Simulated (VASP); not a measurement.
# VASP 6.6.1, r²SCAN single-point calculation, GeSe (strained rocksalt)

INCAR

```
SIGMA = 0.02
PREC = Accurate
ENCUT = 520
ISIF = 2
LELF = .TRUE.
NSW = 0
ISMEAR = -1
METAGGA = R2SCAN
ALGO = Normal
NELM = 120
NBANDS = 17
LCHARG = .TRUE.
IBRION = -1
LASPH = .TRUE.
EDIFF = 1E-7
LREAL = .FALSE.
LWAVE = .FALSE.
```

KPOINTS

```
KPOINTS created by Atomic Simulation Environment
0
Gamma
8 8 8
0 0 0
```

KPOINTS_OPT

```
special points
8
Reciprocal
0.0000000000 0.0000000000 0.0000000000 1
0.5000000000 0.0000000000 0.5000000000 1
0.6250000000 0.2500000000 0.6250000000 1
0.3750000000 0.3750000000 0.7500000000 1
0.5000000000 0.5000000000 0.5000000000 1
0.5000000000 0.2500000000 0.7500000000 1
-0.0117190000 0.0087890000 0.4986980000 1
-0.0205080000 -0.0128580000 0.4921880000 1
```

POSCAR

```
Ge Se
 1.0000000000000000
     0.0000000000000000    2.8108905653999998    2.7827816597999999
     2.8108905653999998    0.0000000000000000    2.7827816597999999
     2.8108905653999998    2.8108905653999998    0.0000000000000000
 Ge  Se
   1   1
Cartesian
  0.0000000000000000  0.0000000000000000  0.0000000000000000
  2.8108905653999998  2.8108905653999998  2.7827816597999999
```

VASP ran with the recommended PBE PAW datasets (20 valence electrons in the cell).

Command

```
mpirun -np 1 vasp_std
```

From OUTCAR

```
k-points           NKPTS =     59   k-points in BZ     NKDIM =     59   number of bands    NBANDS=     17

   NELECT =      20.0000    total number of electrons

   dimension x,y,z NGX =    30 NGY =   30 NGZ =   30
   dimension x,y,z NGXF=    60 NGYF=   60 NGZF=   60

  energy-cutoff  :      520.00
  volume of cell :       43.97
      direct lattice vectors                 reciprocal lattice vectors
     0.000000000  2.810890565  2.782781660    -0.177879568  0.177879568  0.179676332
     2.810890565  0.000000000  2.782781660     0.177879568 -0.177879568  0.179676332
     2.810890565  2.810890565  0.000000000     0.177879568  0.177879568 -0.179676332

 k-points in reciprocal lattice and weights: KPOINTS created by Atomic Simulation Env
   0.00000000  0.00000000  0.00000000       0.002
   0.12500000  0.00000000  0.00000000       0.016
   0.25000000  0.00000000  0.00000000       0.016
   0.37500000  0.00000000  0.00000000       0.016
   0.50000000  0.00000000  0.00000000       0.008
   0.12500000  0.12500000  0.00000000       0.004
   0.25000000  0.12500000  0.00000000       0.016
   0.37500000  0.12500000  0.00000000       0.016
   ...

 E-fermi :   5.4777

 k-point     1 :       0.0000    0.0000    0.0000
  band No.  band energies     occupation
      1     -20.7304      2.00000
      2     -20.7273      2.00000
      3     -20.7235      2.00000
      4     -20.7210      2.00000
      5     -20.7210      2.00000
      6     -10.4649      2.00000
      7      -0.2708      2.00000
      8       2.5358      2.00000
      9       2.6673      2.00000
     10       2.6673      2.00000
     11       9.4240      0.00000
     12       9.4240      0.00000
     13       9.7219      0.00000
     14      11.5895      0.00000
     15      11.5895      0.00000
     16      11.6823      0.00000
     17      13.9069      0.00000

 k-point     2 :       0.1250    0.0000    0.0000
  band No.  band energies     occupation
      1     -20.7307      2.00000
      2     -20.7277      2.00000
      3     -20.7230      2.00000
      4     -20.7207      2.00000
      5     -20.7204      2.00000
      6     -10.3013      2.00000
      7      -1.1585      2.00000
      8       2.5993      2.00000
      9       2.6747      2.00000
     10       3.2501      2.00000
     11       8.5846      0.00000
     12       8.6376      0.00000
     13       8.8904      0.00000
     14      11.6488      0.00000
     15      12.0286      0.00000
     16      12.0776      0.00000
     17      15.1494      0.00000

 k-point     3 :       0.2500    0.0000    0.0000
  band No.  band energies     occupation
      1     -20.7316      2.00000
      2     -20.7289      2.00000
      3     -20.7221      2.00000
      4     -20.7195      2.00000
      5     -20.7188      2.00000
      6      -9.8424      2.00000
      7      -2.7377      2.00000
      8       2.6845      2.00000
      9       2.7220      2.00000
     10       4.1247      2.00000
     11       7.2425      0.00000
     12       7.3012      0.00000
     13       7.5499      0.00000
     14      12.2211      0.00000
     15      13.2471      0.00000
     16      13.2610      0.00000
     17      17.7936      0.00000

 k-point     4 :       0.3750    0.0000    0.0000
  band No.  band energies     occupation
      1     -20.7327      2.00000
      2     -20.7302      2.00000
      3     -20.7215      2.00000
      4     -20.7180      2.00000
      5     -20.7170      2.00000
      6      -9.2311      2.00000
      7      -4.1523      2.00000
      8       2.8254      2.00000
      9       2.8291      2.00000
     10       4.8037      2.00000
     11       6.2196      0.00000
     12       6.2415      0.00000
     13       6.4027      0.00000
     14      13.6818      0.00000
     15      15.1123      0.00000
     16      15.1392      0.00000
     17      18.3476      0.00000

 k-point     5 :       0.5000    0.0000    0.0000
  band No.  band energies     occupation
      1     -20.7332      2.00000
      2     -20.7308      2.00000
      3     -20.7212      2.00000
      4     -20.7173      2.00000
      5     -20.7162      2.00000
      6      -8.8892      2.00000
      7      -4.7792      2.00000
      8       2.8933      2.00000
      9       2.9180      2.00000
     10       5.4540      1.53269
     11       5.5015      0.46731
     12       5.8278      0.00000
     13       5.8809      0.00000
     14      15.3083      0.00000
     15      16.6452      0.00000
     16      17.1849      0.00000
     17      17.2580      0.00000

 k-point     6 :       0.1250    0.1250    0.0000
  band No.  band energies     occupation
      1     -20.7299      2.00000
      2     -20.7287      2.00000
      3     -20.7239      2.00000
      4     -20.7199      2.00000
      5     -20.7199      2.00000
      6     -10.2431      2.00000
      7      -1.2730      2.00000
      8       2.2918      2.00000
      9       2.2919      2.00000
     10       3.9428      2.00000
     11       7.2765      0.00000
     12       9.4908      0.00000
     13       9.4908      0.00000
     14      10.7296      0.00000
     15      12.7366      0.00000
     16      12.7366      0.00000
     17      14.1596      0.00000

 k-point     7 :       0.2500    0.1250    0.0000
  band No.  band energies     occupation
      1     -20.7303      2.00000
      2     -20.7300      2.00000
      3     -20.7238      2.00000
      4     -20.7187      2.00000
      5     -20.7184      2.00000
      6      -9.8805      2.00000
      7      -2.3478      2.00000
      8       2.0513      2.00000
      9       2.1944      2.00000
     10       4.3124      2.00000
     11       6.4288      0.00000
     12       8.8563      0.00000
     13       8.9430      0.00000
     14      10.6747      0.00000
     15      13.8245      0.00000
     16      14.0150      0.00000
     17      15.6675      0.00000

 k-point     8 :       0.3750    0.1250    0.0000
  band No.  band energies     occupation
      1     -20.7317      2.00000
      2     -20.7310      2.00000
      3     -20.7228      2.00000
      4     -20.7177      2.00000
      5     -20.7167      2.00000
      6      -9.3121      2.00000
      7      -3.6761      2.00000
      8       2.0545      2.00000
      9       2.1847      2.00000
     10       3.7614      2.00000
     11       6.7266      0.00000
     12       7.6932      0.00000
     13       8.0867      0.00000
     14      11.6258      0.00000
     15      15.3605      0.00000
     16      15.8814      0.00000
     17      18.0714      0.00000

 k-point     9 :       0.5000    0.1250    0.0000
  band No.  band energies     occupation
      1     -20.7322      2.00000
      2     -20.7320      2.00000
      3     -20.7216      2.00000
      4     -20.7173      2.00000
      5     -20.7159      2.00000
      6      -8.8455      2.00000
      7      -4.5457      2.00000
      8       1.8202      2.00000
      9       2.3270      2.00000
     10       3.7637      2.00000
     11       6.6718      0.00000
     12       6.7132      0.00000
     13       7.9664      0.00000
     14      13.4383      0.00000
     15      16.1328      0.00000
     16      17.3064      0.00000
     17      17.5444      0.00000

 k-point    10 :      -0.3750    0.1250    0.0000
  band No.  band energies     occupation
      1     -20.7328      2.00000
      2     -20.7311      2.00000
      3     -20.7208      2.00000
      4     -20.7179      2.00000
      5     -20.7166      2.00000
      6      -8.9695      2.00000
      7      -4.3376      2.00000
      8       1.4299      2.00000
      9       2.7794      2.00000
     10       4.3623      2.00000
     11       6.1429      0.00000
     12       6.1431      0.00000
     13       8.6324      0.00000
     14      13.7235      0.00000
     15      14.9679      0.00000
     16      16.0943      0.00000
     17      18.0430      0.00000

 k-point    11 :      -0.2500    0.1250    0.0000
  band No.  band energies     occupation
      1     -20.7325      2.00000
      2     -20.7294      2.00000
      3     -20.7207      2.00000
      4     -20.7193      2.00000
      5     -20.7183      2.00000
      6      -9.5295      2.00000
      7      -3.2482      2.00000
      8       1.3754      2.00000
      9       3.1104      2.00000
     10       4.8523      2.00000
     11       6.0322      0.00000
     12       6.2427      0.00000
     13       9.4061      0.00000
     14      12.2568      0.00000
     15      13.1762      0.00000
     16      15.7686      0.00000
     17      16.8447      0.00000

 ...

  Total       -0.0160201     -0.0160201      0.4442432      0.0000000      0.0000000      0.0000000
  in kB       -0.5836838     -0.5836838     16.1858073      0.0000000      0.0000000      0.0000000
  external PRESSURE =       5.0061466 kB  Pullay stress =       0.0000000 kB

 POSITION                                       TOTAL-FORCE (eV/Angst)
 -----------------------------------------------------------------------------------
      0.00000      0.00000      0.00000         0.000000      0.000000      0.000000
      2.81089      2.81089      2.78278         0.000000      0.000000     -0.000000
 -----------------------------------------------------------------------------------
    total drift:                               -0.000000      0.000000      0.000000

  FREE ENERGIE OF THE ION-ELECTRON SYSTEM (eV)
  ---------------------------------------------------
  free  energy   TOTEN  =       -28.4564208297 eV

  energy  without entropy=      -28.4560810459  energy(sigma->0) =      -28.45625094
```

```json
{"gap between bands v and c": "0.03 eV", "least direct gap": "0.05 eV", "pressure": "0.5 GPa"}
```

Band v is the last that the valence electrons fill when counted band by band, and c is the next.

The run took about 2.8 min on one core of a shared host (Intel Xeon Platinum 8488C) and held 0.21 GiB at most.
